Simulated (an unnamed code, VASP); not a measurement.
**Two plane-wave programs on AlO2**

File INCAR:

```
SYSTEM = AlO2
  PREC = Accurate
  ENCUT = 600
  EDIFF = 1E-6
  ISMEAR = 0
  SIGMA = 0.1
  LREAL = .FALSE.
  LASPH = .TRUE.
  NELM = 60
  ALGO = Normal
  ISIF = 3
  LWAVE = .FALSE.
  LCHARG = .FALSE.
  GGA = PE
  IBRION = 2
  NSW = 90
  EDIFFG = -0.04
```

The input KPOINTS:

```
Automatic mesh
0
G
  4 4 4
  0 0 0
```

The input POSCAR:

```
AlO2
1.0
    4.1457144700      0.0000000000      0.0000000000
    0.0000000000      4.1457144700      0.0000000000
    0.0000000000      0.0000000000      3.7484699800
Al O
2 4
Direct
    0.0000000000      0.5000000000      0.0000000000
    0.5000000000      0.0000000000      0.0000000000
    0.2379686900      0.7379686900      0.0000000000
    0.7620313100      0.2620313100      0.0000000000
    0.7379686900      0.7620313100      0.0000000000
    0.2620313100      0.2379686900      0.0000000000
```

Input for the unnamed code:

```yaml
crystal:
  lattice:
    - [4.14571447, 0.0, 0.0]
    - [0.0, 4.14571447, 0.0]
    - [0.0, 0.0, 3.74846998]
  atoms:
    - { symbol: Al, position: [0.0, 0.5, 0.0] }
    - { symbol: Al, position: [0.5, 0.0, 0.0] }
    - { symbol: O, position: [0.23796869, 0.73796869, 0.0] }
    - { symbol: O, position: [0.76203131, 0.26203131, 0.0] }
    - { symbol: O, position: [0.73796869, 0.76203131, 0.0] }
    - { symbol: O, position: [0.26203131, 0.23796869, 0.0] }
basis:
  ecutwfc: 420
kpoints:
  mp_grid: { grid: [4, 4, 4] }
hamiltonian:
  xc: pbe
scf:
  occupations: { method: gaussian, width: 0.1 }
  lower_state_search: "off"
output:
  forces: true
  stress: true
  eigenvalues: true
relax:
  adjacent_minimum: "off"
  f_tol: 0.04
  max_steps: 70
  cell: { stress_tol: 0.4 }
```

Alike in both runs: task relaxation of cell and atoms; functional PBE; k mesh 4 × 4 × 4; occupations gaussian, width 0.1 eV; no spin polarisation.

```csv
,VASP,unnamed code
version,VASP 6.6.1,unnamed code
potentials or method,"VASP PAW PBE potentials, release 64 (Al, O)","scalar-relativistic, plane waves, PAW"
plane-wave cutoff (eV),600,420
valence electrons in the cell,30,30
```

The unnamed code gave:

* gap on the k mesh at the Fermi level, each at its own relaxed structure (eV): none
* relaxed volume (Å³/atom): 19.13
* relaxed cell length with the largest relative difference (Å): 4.634
* energy change over the relaxation (meV/atom): -2600

Estimate VASP's values.

gap on the k mesh at the Fermi level, each at its own relaxed structure (eV): none; relaxed volume (Å³/atom): 17.20; relaxed cell length with the largest relative difference (Å): 4.194; energy change over the relaxation (meV/atom): -2642.

A gap of «none» marks a metal or a gap that the smearing closes. One of these differences is far larger than is usual between the two programs; its cause wasn't traced.

Caveats: the k mesh is coarse (spacing up to 0.42 Å⁻¹), so the values aren't converged; the volume moved by over 15 % (VASP).

Time and hardware:

|  | unnamed code | VASP |
| --- | --- | --- |
| wall time | 47 s | not given |
| run on | 1 thread | 1 core |
| processor | Arm Neoverse V1 | Intel Xeon Platinum 8488C (Sapphire Rapids) |
| launch command | `dft run input.yaml --threads 1 --pin off --max-ram 2048MiB --backend cpu --events-out ev --progress --plain --runs-dir out` | `mpirun -np 1 vasp_std > vasp.out` |

Each time is that of a single run on a shared host, so it is rough. The unnamed code's time covers its whole relaxation, of 19 steps. The unnamed code was a development build. These times show the scale of the cost.
